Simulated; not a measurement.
# Transmission past a defect: Ni wire along [111], 6 atoms a period, Al in place of one Ni, part 3 of 5

Wanted: the relaxed defect and the transmission past it, beside the channels of the perfect wire.

DFT PBE, plane waves, PAW; relaxation of a wire's period (the session's first sound run).

So far, conductance of the lead as this run defines it (G₀): step 3 (bands of the perfect wire) 2.37.

### 4. Relaxing the junction

This step: DFT PBE, plane waves, PAW; relaxation of a junction in a wire, ends held.

System of this step: Ni wire along [111], 6 atoms a period, Al in place of one Ni. The cell holds 24 atoms: 23 Ni and 1 Al. Its edges and angles: a = 9.289 Å, b = 9.674 Å, c = 20.856 Å, α = 90.0°, β = 90.0°, γ = 90.0°. Regions: held atoms, 12 atoms (12 Ni); free atoms, 12 atoms (11 Ni and 1 Al). Vacuum lies along a and b. The structure's axis is c.

12 atoms at the defect are free to relax, while 12 stay where the perfect wire has them, so that the ends still repeat as a lead. The cutoff is set under the files' recommended one to save time.

Contents of input.yaml:

```yaml
crystal:
  lattice:
    - [9.289, 0.0, 0.0]
    - [0.0, 9.674, 0.0]
    - [0.0, 0.0, 20.8559538255]
  atoms:
    - { symbol: Ni, position: [0.417995129, 0.500003513, 0.0], spin: 0.82 }
    - { symbol: Ni, position: [0.544657257, 0.417091502, 0.086345354], spin: 0.81 }
    - { symbol: Ni, position: [0.544660641, 0.659522877, 0.059996326], spin: 0.83 }
    - { symbol: Ni, position: [0.544657257, 0.582915524, 0.163654646], spin: 0.81 }
    - { symbol: Ni, position: [0.544660641, 0.340484149, 0.190003674], spin: 0.83 }
    - { symbol: Ni, position: [0.671327249, 0.500003513, 0.0], spin: 0.82 }
    - { symbol: Ni, position: [0.417995129, 0.500003513, 0.25], spin: 0.82 }
    - { symbol: Ni, position: [0.544657257, 0.417091502, 0.336345354], spin: 0.81 }
    - { symbol: Al, position: [0.544660641, 0.659522877, 0.309996326], spin: 0.3 }
    - { symbol: Ni, position: [0.544657257, 0.582915524, 0.413654646], spin: 0.81 }
    - { symbol: Ni, position: [0.544660641, 0.340484149, 0.440003674], spin: 0.83 }
    - { symbol: Ni, position: [0.671327249, 0.500003513, 0.25], spin: 0.82 }
    - { symbol: Ni, position: [0.417995129, 0.500003513, 0.5], spin: 0.82 }
    - { symbol: Ni, position: [0.544657257, 0.417091502, 0.586345354], spin: 0.81 }
    - { symbol: Ni, position: [0.544660641, 0.659522877, 0.559996326], spin: 0.83 }
    - { symbol: Ni, position: [0.544657257, 0.582915524, 0.663654646], spin: 0.81 }
    - { symbol: Ni, position: [0.544660641, 0.340484149, 0.690003674], spin: 0.83 }
    - { symbol: Ni, position: [0.671327249, 0.500003513, 0.5], spin: 0.82 }
    - { symbol: Ni, position: [0.417995129, 0.500003513, 0.75], spin: 0.82 }
    - { symbol: Ni, position: [0.544657257, 0.417091502, 0.836345354], spin: 0.81 }
    - { symbol: Ni, position: [0.544660641, 0.659522877, 0.809996326], spin: 0.83 }
    - { symbol: Ni, position: [0.544657257, 0.582915524, 0.913654646], spin: 0.81 }
    - { symbol: Ni, position: [0.544660641, 0.340484149, 0.940003674], spin: 0.83 }
    - { symbol: Ni, position: [0.671327249, 0.500003513, 0.75], spin: 0.82 }
magnetization:
  spin_polarized: true
kpoints:
  mp_grid: { grid: [1, 1, 2] }
scf:
  occupations: { method: fermi_dirac, width: 0.1 }
hamiltonian:
  xc: pbe
relax:
  constraints: [{ sites: [0, 1, 2, 3, 4, 5, 18, 19, 20, 21, 22, 23] }]
  f_tol: 0.06
  max_steps: 35
basis:
  ecutwfc: "350 eV"
```

Run with:

```
$ dft run input.yaml --threads 4 --pin off --max-ram 16384MiB --backend cpu --events-out ev --progress --plain --runs-dir out
```

Numbers of over 12 decimals in the logs are rounded to 6 here.

Log:

```text
[...]
Crystal: 24 atoms, lattice volume = 1874.153 Å³
Basis set: ecut = 350 eV, 27871 PW (Γ), exchange–correlation on 120×120×256 points (8 copies of the dense FFT grid, shifted against one another)
Bands: 262, of which v1, the nominal top of the filled ones, is band 209 counted from 1 (208 counted from 0)
Symmetry: 2 space group operations
[...]
k-points: 2
[...]
Starting moments: Σ|m| = 19.15 μB on 24 of 24 sites
[...]
SCF iter   1: F=—  HF=-134781.029175 eV  |F-HF|=—  |Δ(HF+E_count)|=         —  Δρ=2.40e-2 (↑2.40e-2 ↓1.90e-2)  dr2=5.91e1  dr2_m=1.08e0  M=19.226 μB ∫|m|=19.967 μB  β_m=0.30  ethr=3.10e-3  ⟨swp⟩=6.0  Hψ=4624  notcnv=0  defer=78
[...]
SCF iter  12: F=-134810.515369 eV  HF=-134810.515419 eV  |F-HF|=4.97e-5  |Δ(HF+E_count)|=   3.75e-6  Δρ=4.66e-5 (↑1.53e-5 ↓4.66e-5)  dr2=5.26e-5  dr2_m=5.54e-6  M=18.238 μB ∫|m|=19.979 μB  ethr=1.17e-8  ⟨swp⟩=2.0  Hψ=2880  notcnv=0
SCF 1 converged in 12 iterations: F = -134810.515369 eV  dr2 = 5.26e-5
[...]
relax step   1: F+E_penalty+E_count = -134810.51536939 eV  Δ(F+E_penalty+E_count) = +0.000e0 eV  max|allowed force component| = 5.923e-1 eV/Å  Δτ_max = 0.0000 Å  (12 SCF iters, dr2 threshold 9.00e-5 eV, accepted)
[...]
SCF iter   8: F=-134810.552929 eV  HF=-134810.552932 eV  |F-HF|=3.84e-6  |Δ(HF+E_count)|=   1.53e-6  Δρ=1.29e-5 (↑5.76e-6 ↓1.29e-5)  dr2=4.02e-6  dr2_m=5.34e-7  M=18.302 μB ∫|m|=20.037 μB  ethr=1.56e-9  ⟨swp⟩=1.5  Hψ=2806  notcnv=0
SCF 2 converged in 8 iterations: F = -134810.552929 eV  dr2 = 4.02e-6
relax step   2: F+E_penalty+E_count = -134810.55292857 eV  Δ(F+E_penalty+E_count) = -3.756e-2 eV  max|allowed force component| = 3.822e-1 eV/Å  Δτ_max = 0.0300 Å  (8 SCF iters, dr2 threshold 2.19e-5 eV, accepted)
SCF iter   1: F=—  HF=-134810.617497 eV  |F-HF|=—  |Δ(HF+E_count)|=         —  Δρ=2.95e-3 (↑1.77e-3 ↓2.95e-3)  dr2=2.22e-1  dr2_m=3.06e-2  M=18.410 μB ∫|m|=20.121 μB  β_m=0.30  ethr=5.00e-4  ⟨swp⟩=4.0  Hψ=2168  notcnv=0  defer=87
[...]
SCF iter  11: F=-134810.615108 eV  HF=-134810.615113 eV  |F-HF|=4.79e-6  |Δ(HF+E_count)|=   4.03e-7  Δρ=1.19e-5 (↑1.28e-6 ↓1.19e-5)  dr2=5.14e-6  dr2_m=5.49e-7  M=18.466 μB ∫|m|=20.191 μB  ethr=6.04e-10  ⟨swp⟩=2.0  Hψ=2619  notcnv=0
SCF 3 converged in 11 iterations: F = -134810.615108 eV  dr2 = 5.14e-6
relax step   3: F+E_penalty+E_count = -134810.61510819 eV  Δ(F+E_penalty+E_count) = -6.218e-2 eV  max|allowed force component| = 1.717e-1 eV/Å  Δτ_max = 0.1079 Å  (11 SCF iters, dr2 threshold 9.13e-6 eV, accepted)
[... from here on, the SCF cycles and remarks between the steps are left out ...]
relax step   4: F+E_penalty+E_count = -134810.69855650 eV  Δ(F+E_penalty+E_count) = -8.345e-2 eV  max|allowed force component| = 3.127e-1 eV/Å  Δτ_max = 0.1650 Å  (12 SCF iters, dr2 threshold 5.94e-6 eV, accepted)
relax step   5: F+E_penalty+E_count = -134810.79973813 eV  Δ(F+E_penalty+E_count) = -1.012e-1 eV  max|allowed force component| = 4.123e-1 eV/Å  Δτ_max = 0.1950 Å  (10 SCF iters, dr2 threshold 1.97e-5 eV, accepted)
relax step   6: F+E_penalty+E_count = -134810.87204294 eV  Δ(F+E_penalty+E_count) = -7.230e-2 eV  max|allowed force component| = 1.788e-1 eV/Å  Δτ_max = 0.1952 Å  (8 SCF iters, dr2 threshold 1.00e-4 eV, accepted)
relax step   7: F+E_penalty+E_count = -134811.02872476 eV  Δ(F+E_penalty+E_count) = -1.567e-1 eV  max|allowed force component| = 3.094e-1 eV/Å  Δτ_max = 0.2000 Å  (11 SCF iters, dr2 threshold 6.01e-6 eV, accepted)
relax step   8: F+E_penalty+E_count = -134810.55165812 eV  Δ(F+E_penalty+E_count) = +4.771e-1 eV  max|allowed force component| = 3.892e0 eV/Å  Δτ_max = 0.1955 Å  (10 SCF iters, dr2 threshold 1.80e-5 eV, rejected (line search))
relax step   9: F+E_penalty+E_count = -134811.04033442 eV  Δ(F+E_penalty+E_count) = -1.161e-2 eV  max|allowed force component| = 1.883e-1 eV/Å  Δτ_max = 0.0563 Å  (14 SCF iters, accepted)
relax step  10: F+E_penalty+E_count = -134811.04174387 eV  Δ(F+E_penalty+E_count) = -1.409e-3 eV  max|allowed force component| = 1.382e-1 eV/Å  Δτ_max = 0.0258 Å  (8 SCF iters, dr2 threshold 1.31e-5 eV, accepted)
relax step  11: F+E_penalty+E_count = -134811.04310034 eV  Δ(F+E_penalty+E_count) = -1.356e-3 eV  max|allowed force component| = 2.101e-2 eV/Å  Δτ_max = 0.0629 Å  (9 SCF iters, dr2 threshold 7.07e-6 eV, accepted)
[...]
SCF iter   4: F=-134811.043104 eV  HF=-134811.043104 eV  |F-HF|=8.90e-8  |Δ(HF+E_count)|=   3.48e-8  Δρ=1.78e-6 (↑6.17e-7 ↓1.78e-6)  dr2=9.56e-8  dr2_m=1.07e-8  M=18.623 μB ∫|m|=20.599 μB  ethr=3.46e-12  ⟨swp⟩=1.5  Hψ=2974  notcnv=0
SCF 12 converged in 4 iterations: F = -134811.043104 eV  dr2 = 9.56e-8
relax step  12: F+E_penalty+E_count = -134811.04310431 eV  Δ(F+E_penalty+E_count) = -3.971e-6 eV  max|allowed force component| = 2.109e-2 eV/Å  Δτ_max = 0.0000 Å  (4 SCF iters, accepted)
SCF converged after 4 iterations
Magnetization: 18.6227 μB (217.8114 up, 199.1886 down)
Absolute magnetization: 20.6094 μB (∫|ρ↑−ρ↓|, with the PAW one-centre terms)
[...]
Per-site moments (μB) at R_I (Å): [(0.810034, 0.947015), (0.784802, 0.938209), (0.850625, 0.942724), (0.670605, 0.938209), (0.879425, 0.942724), (0.810034, 0.947015), (0.773638, 0.946050), (0.715365, 0.962838), (-0.024163, 0.992113), (0.622479, 0.946593), (0.801080, 0.946593), (0.773638, 0.946050), (0.803161, 0.938010), (0.840240, 0.951948), (0.836146, 0.951948), (0.808793, 0.949427), (0.831536, 0.949427), (0.803161, 0.938010), (0.790717, 0.947015), (0.815526, 0.938209), (0.825574, 0.942724), (0.813558, 0.938209), (0.837326, 0.942724), (0.790717, 0.947015)]
Free energy (F): -134811.043104 eV
[...]
Internal energy: -134809.534771 eV  (E = F + TS)
E sigma→0 (E₀):  -134810.288938 eV
Entropy (-TS):   -1.508333 eV (-62.847 meV/atom)
Fermi energy:    -1.054074 eV
[...]
--- Forces (eV/Å), atoms counted from 1 ---
  atom   1  Ni    -0.19742589    -0.00316141    -0.00706990
  atom   2  Ni     0.00000000    -0.16290339    -0.03393921
  atom   3  Ni     0.00000000     0.04805279     0.01925002
  atom   4  Ni     0.00000000     0.23720127     0.32741522
  atom   5  Ni     0.00000000    -0.13412370     0.34235154
  atom   6  Ni     0.19742589    -0.00316141    -0.00706990
  atom   7  Ni    -0.00196354    -0.00031719     0.00025232
  atom   8  Ni     0.00000000    -0.00659521    -0.00839563
  atom   9  Al     0.00000000     0.01518056    -0.00033123
  atom  10  Ni     0.00000000    -0.00715863    -0.02108532
  atom  11  Ni     0.00000000    -0.00426517    -0.01989717
  atom  12  Ni     0.00196354    -0.00031719     0.00025232
  atom  13  Ni    -0.00233150     0.00239565     0.00993620
  atom  14  Ni     0.00000000     0.00463994     0.01119910
  atom  15  Ni     0.00000000     0.01439261     0.00631533
  atom  16  Ni     0.00000000    -0.00085300    -0.01808965
  atom  17  Ni     0.00000000     0.00994241     0.00758722
  atom  18  Ni     0.00233150     0.00239565     0.00993620
  atom  19  Ni     0.14745034    -0.02258781    -0.30904812
  atom  20  Ni     0.00000000    -0.05394203     0.02140945
  atom  21  Ni     0.00000000     0.03665471    -0.03901918
  atom  22  Ni     0.00000000     0.12144978    -0.00598775
  atom  23  Ni     0.00000000    -0.07053790     0.02306641
  atom  24  Ni    -0.14745034    -0.02258781    -0.30904812
  max |Σ_I F_I| component: 2.06e-4 eV/Å
--- Relaxed structure (12 steps of the walk, 11 accepted, 0 SCFs on fresh bases) ---
  F+E_penalty+E_count = -134811.04310431 eV   max|allowed force component| = 2.109e-2 eV/Å
  atoms:
    - { symbol: Ni, position: [0.417994, 0.500003513, 0.0] }
    - { symbol: Ni, position: [0.544660, 0.417091502, 0.086345354] }
    - { symbol: Ni, position: [0.544660, 0.659522877, 0.059996] }
    - { symbol: Ni, position: [0.544660, 0.582915524, 0.163655] }
    - { symbol: Ni, position: [0.544660, 0.340484149, 0.190004] }
    - { symbol: Ni, position: [0.671326, 0.500003513, 0.0] }
    - { symbol: Ni, position: [0.375466, 0.485260, 0.233642] }
    - { symbol: Ni, position: [0.544660, 0.411408, 0.308964] }
    - { symbol: Al, position: [0.544660, 0.649871, 0.275952] }
    - { symbol: Ni, position: [0.544660, 0.584830, 0.387727] }
    - { symbol: Ni, position: [0.544660, 0.358072, 0.420029] }
    - { symbol: Ni, position: [0.713854, 0.485260, 0.233642] }
    - { symbol: Ni, position: [0.422259, 0.519975, 0.483127] }
    - { symbol: Ni, position: [0.544660, 0.431510, 0.573086] }
    - { symbol: Ni, position: [0.544660, 0.666587, 0.554269] }
    - { symbol: Ni, position: [0.544660, 0.586607, 0.660405] }
    - { symbol: Ni, position: [0.544660, 0.352510, 0.680111] }
    - { symbol: Ni, position: [0.667061, 0.519975, 0.483127] }
    - { symbol: Ni, position: [0.417994, 0.500003513, 0.750000] }
    - { symbol: Ni, position: [0.544660, 0.417091502, 0.836345] }
    - { symbol: Ni, position: [0.544660, 0.659522877, 0.809996] }
    - { symbol: Ni, position: [0.544660, 0.582915524, 0.913655] }
    - { symbol: Ni, position: [0.544660, 0.340484149, 0.940004] }
    - { symbol: Ni, position: [0.671326, 0.500003513, 0.750000] }
```

Wall time 7.4 min (4 threads of Arm Neoverse V2, shared host); peak memory 5.1 GiB; 29 min of CPU time.

Relaxation path:

| step | energy less that of the first step (eV) | largest force component (eV/Å) |
| --- | --- | --- |
| 1 | 0.0000 | 0.5923 |
| 2 | -0.0376 | 0.3822 |
| 3 | -0.0997 | 0.1717 |
| 4 | -0.1832 | 0.3127 |
| 5 | -0.2844 | 0.4123 |
| 6 | -0.3567 | 0.1788 |
| 7 | -0.5134 | 0.3094 |
| 8 | -0.0363 | 3.8919 |
| 9 | -0.5250 | 0.1883 |
| 10 | -0.5264 | 0.1382 |
| 11 | -0.5277 | 0.0210 |
| 12 | -0.5277 | 0.0211 |

Relaxation step 8 was tried and not accepted.

The run keeps the 2 symmetry operations that it works with, so distortions that break them were not tested.

The atoms that moved most (Å):

| atom | dx | dy | dz | length |
| --- | --- | --- | --- | --- |
| Al9 | 0.000 | -0.093 | -0.710 | 0.716 |
| Ni8 | 0.000 | -0.055 | -0.571 | 0.574 |
| Ni7 | -0.395 | -0.143 | -0.341 | 0.541 |
| Ni12 | 0.395 | -0.143 | -0.341 | 0.541 |
| Ni10 | 0.000 | 0.019 | -0.541 | 0.541 |
| Ni11 | 0.000 | 0.170 | -0.417 | 0.450 |
| Ni18 | -0.040 | 0.193 | -0.352 | 0.403 |
| Ni13 | 0.040 | 0.193 | -0.352 | 0.403 |

This step gave:

```yaml
energy_at_zero_smearing: -134810.2889 eV
total_moment: 18.62 μB
absolute_moment: 20.61 μB
```

Site moment by atom:

| atom | site moment (μB) |
| --- | --- |
| Ni1 | 0.810 |
| Ni2 | 0.785 |
| Ni3 | 0.851 |
| Ni4 | 0.671 |
| Ni5 | 0.879 |
| Ni6 | 0.810 |
| Ni7 | 0.774 |
| Ni8 | 0.715 |
| Al9 | -0.024 |
| Ni10 | 0.622 |
| Ni11 | 0.801 |
| Ni12 | 0.774 |
| Ni13 | 0.803 |
| Ni14 | 0.840 |
| Ni15 | 0.836 |
| Ni16 | 0.809 |
| Ni17 | 0.832 |
| Ni18 | 0.803 |
| Ni19 | 0.791 |
| Ni20 | 0.816 |
| Ni21 | 0.826 |
| Ni22 | 0.814 |
| Ni23 | 0.837 |
| Ni24 | 0.791 |

The largest force component on a free atom ends at 0.021 eV/Å, under the limit of 0.06. Al ends nearest to Ni at 2.41 Å, Ni at 2.41 Å, Ni at 2.41 Å, Ni at 2.41 Å and Ni at 2.43 Å. 5 atoms of the wire itself, hydrogen apart, moved by over 0.45 Å, up to 0.57 Å.

(Continued in part 4 of 5.)

[Logs are printed without paths, hosts, clocks, repeated set-up lines and the standing remarks that a program may print on its own settings, such as how far it seeks lower states.]

[Hosts, paths, dates, database ids (printed as entryN), source tags and the programs' standing remarks are cut or masked in the printed files.]
